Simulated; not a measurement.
## As$_{2}$PbO$_{6}$: relaxation

The input file (plane waves):

```yaml
crystal:
  lattice:
    - [4.982707, 0.0, 0.0]
    - [-2.491354, 4.315153, 0.0]
    - [0.0, 0.0, 5.02307]
  atoms:
    - { symbol: Pb, position: [0.0, 0.0, 0.0] }
    - { symbol: As, position: [0.3333, 0.6667, 0.5] }
    - { symbol: As, position: [0.6667, 0.3333, 0.5] }
    - { symbol: O, position: [0.6243, 0.0, 0.2913] }
    - { symbol: O, position: [0.0, 0.6243, 0.2913] }
    - { symbol: O, position: [0.3757, 0.3757, 0.2913] }
    - { symbol: O, position: [0.0, 0.3757, 0.7087] }
    - { symbol: O, position: [0.3757, 0.0, 0.7087] }
    - { symbol: O, position: [0.6243, 0.6243, 0.7087] }
  symmetry: { tolerance: 0.0003 }
kpoints:
  mp_grid: { grid: [6, 6, 5], shift: [0, 0, 0] }
magnetization:
  spin_polarized: false
scf:
  occupations: { method: gaussian, width: 0.2144 }
  lower_state_search: "off"
hamiltonian:
  pseudopotentials: { kind: paw }
  xc: pbe
basis:
  ecutwfc: 420
  fft_grid_basis: typed
relax:
  max_steps: 60
  cell: { p_target: 5.0 }
output:
  forces: true
  stress: true
  eigenvalues: true
  bader: true
  populations: true
  elf: true
  write_potential: true
  volumetric_format: npy
  dos:
    e_range: [-12, 8]
    de: 0.05
    projected: { site_lists: { As: [As], O: [O], Pb: [Pb] } }
checkpoint:
  read: saved_state
```

Launch command:

```bash
dft run input.yaml --threads 2 --pin off --max-ram 3584MiB --backend cpu --events-out ev --progress --plain --runs-dir out
```

Origin of the cell: a known structure type with other elements, at an estimated volume, so it need not be a known compound.

The saved state is a converged single point of the same cell.

Steps («new basis» is an SCF on plane waves selected anew at the same cell):

| step | ΔH (meV/atom) | max force component (eV/Å) | P (GPa) | volume (Å³) | SCF iterations | step was |
| --- | --- | --- | --- | --- | --- | --- |
| 1 | 0.0 | 1.071 | 7.79 | 108.00 | 5 | accepted |
| 2 | -45.4 | 0.188 | 1.27 | 114.86 | 7 | accepted |
| 3 | -53.6 | 0.103 | 6.86 | 112.40 | 7 | accepted |
| 4 | -55.3 | 0.019 | 4.87 | 113.12 | 6 | accepted |
| 5 | -55.3 | 0.004 | 5.01 | 113.07 | 4 | accepted |
| 6 | -60.5 | 0.000 | 5.60 | 113.07 | 7 | new basis |
| 7 | -60.7 | 0.016 | 5.06 | 113.72 | 5 | accepted |
| 8 | -60.7 | 0.002 | 4.98 | 113.86 | 6 | accepted |
| 9 | -61.0 | 0.003 | 4.99 | 113.86 | 6 | new basis |
| 10 | -61.0 | 0.001 | 4.99 | 113.89 | 5 | accepted |
| 11 | -61.1 | 0.001 | 4.99 | 113.89 | 5 | new basis |

Step 1, with forces in eV/Å:

```xyz
9
Lattice="4.983 0.000 0.000 -2.491 4.315 0.000 0.000 0.000 5.023" Properties=species:S:1:pos:R:3:forces:R:3 pbc="T T T" step=1
Pb    0.000    0.000    0.000    0.000    0.000    0.000
As    0.000    2.877    2.512    0.000    0.000    0.000
As    2.491    1.438    2.512    0.000    0.000    0.000
O     3.111    0.000    1.463   -1.071    0.000    0.918
O    -1.555    2.694    1.463    0.536   -0.928    0.918
O     0.936    1.621    1.463    0.536    0.928    0.918
O    -0.936    1.621    3.560   -0.536    0.928   -0.918
O     1.872    0.000    3.560    1.071    0.000   -0.918
O     1.555    2.694    3.560   -0.536   -0.928   -0.918
```

Step 2, with forces in eV/Å:

```xyz
9
Lattice="5.015 0.000 0.000 -2.507 4.343 0.000 0.000 0.000 5.274" Properties=species:S:1:pos:R:3:forces:R:3 pbc="T T T" step=2
Pb    0.000    0.000    0.000    0.000    0.000    0.000
As    0.000    2.895    2.637    0.000    0.000    0.000
As    2.507    1.448    2.637    0.000    0.000    0.000
O     3.084    0.000    1.596   -0.188    0.000    0.039
O    -1.542    2.670    1.596    0.094   -0.163    0.039
O     0.966    1.672    1.596    0.094    0.163    0.039
O    -0.966    1.672    3.678   -0.094    0.163   -0.039
O     1.931    0.000    3.678    0.188    0.000   -0.039
O     1.542    2.670    3.678   -0.094   -0.163   -0.039
```

Step 3, with forces in eV/Å:

```xyz
9
Lattice="4.891 0.000 0.000 -2.446 4.236 0.000 0.000 0.000 5.426" Properties=species:S:1:pos:R:3:forces:R:3 pbc="T T T" step=3
Pb    0.000    0.000    0.000    0.000    0.000    0.000
As    0.000    2.824    2.713    0.000    0.000    0.000
As    2.446    1.412    2.713    0.000    0.000    0.000
O     3.001    0.000    1.661    0.103    0.000   -0.095
O    -1.500    2.599    1.661   -0.051    0.089   -0.095
O     0.945    1.637    1.661   -0.051   -0.089   -0.095
O    -0.945    1.637    3.765    0.051   -0.089    0.095
O     1.890    0.000    3.765   -0.103    0.000    0.095
O     1.500    2.599    3.765    0.051    0.089    0.095
```

Step 4, with forces in eV/Å:

```xyz
9
Lattice="4.932 0.000 0.000 -2.466 4.271 0.000 0.000 0.000 5.369" Properties=species:S:1:pos:R:3:forces:R:3 pbc="T T T" step=4
Pb    0.000    0.000    0.000    0.000    0.000    0.000
As    0.000    2.848    2.685    0.000    0.000    0.000
As    2.466    1.424    2.685    0.000    0.000    0.000
O     3.027    0.000    1.634   -0.019    0.000    0.008
O    -1.514    2.622    1.634    0.009   -0.016    0.008
O     0.953    1.650    1.634    0.009    0.016    0.008
O    -0.953    1.650    3.735   -0.009    0.016   -0.008
O     1.905    0.000    3.735    0.019    0.000   -0.008
O     1.514    2.622    3.735   -0.009   -0.016   -0.008
```

Step 6, with forces in eV/Å:

```xyz
9
Lattice="4.930 0.000 0.000 -2.465 4.269 0.000 0.000 0.000 5.372" Properties=species:S:1:pos:R:3:forces:R:3 pbc="T T T" step=6
Pb    0.000    0.000    0.000    0.000    0.000    0.000
As    0.000    2.846    2.686    0.000    0.000    0.000
As    2.465    1.423    2.686    0.000    0.000    0.000
O     3.025    0.000    1.635    0.000    0.000    0.000
O    -1.512    2.619    1.635    0.000    0.000    0.000
O     0.953    1.650    1.635    0.000    0.000    0.000
O    -0.953    1.650    3.737    0.000    0.000    0.000
O     1.905    0.000    3.737    0.000    0.000    0.000
O     1.512    2.619    3.737    0.000    0.000    0.000
```

Step 7, with forces in eV/Å:

```xyz
9
Lattice="4.924 0.000 0.000 -2.462 4.264 0.000 0.000 0.000 5.416" Properties=species:S:1:pos:R:3:forces:R:3 pbc="T T T" step=7
Pb    0.000    0.000    0.000    0.000    0.000    0.000
As    0.000    2.843    2.708    0.000    0.000    0.000
As    2.462    1.421    2.708    0.000    0.000    0.000
O     3.024    0.000    1.655    0.001    0.000    0.016
O    -1.512    2.619    1.655   -0.001    0.001    0.016
O     0.950    1.646    1.655   -0.001   -0.001    0.016
O    -0.950    1.646    3.761    0.001   -0.001   -0.016
O     1.900    0.000    3.761   -0.001    0.000   -0.016
O     1.512    2.619    3.761    0.001    0.001   -0.016
```

Step 11, with forces in eV/Å:

```xyz
9
Lattice="4.922 0.000 0.000 -2.461 4.263 0.000 0.000 0.000 5.428" Properties=species:S:1:pos:R:3:forces:R:3 pbc="T T T" step=11
Pb    0.000    0.000    0.000    0.000    0.000    0.000
As    0.000    2.842    2.714    0.000    0.000    0.000
As    2.461    1.421    2.714    0.000    0.000    0.000
O     3.025    0.000    1.662    0.001    0.000    0.001
O    -1.512    2.619    1.662    0.000    0.001    0.001
O     0.949    1.643    1.662    0.000   -0.001    0.001
O    -0.949    1.643    3.766    0.000   -0.001   -0.001
O     1.898    0.000    3.766   -0.001    0.000   -0.001
O     1.512    2.619    3.766    0.000    0.001   -0.001
```

| Quantity | Value |
| --- | --- |
| Enthalpy lowered by | 61.1 meV/atom |
| Volume change | 5.45 % |
| Final pressure | 4.99 GPa |
| Relaxation steps listed | 11 |

Caveats: no spin-orbit coupling, though heavy elements are present; the relaxation held the start's symmetry, so the end may be a saddle point; wide smearing.

It ran for 110 s of wall time on 2 CPU thread(s) of a shared host, from a saved density.
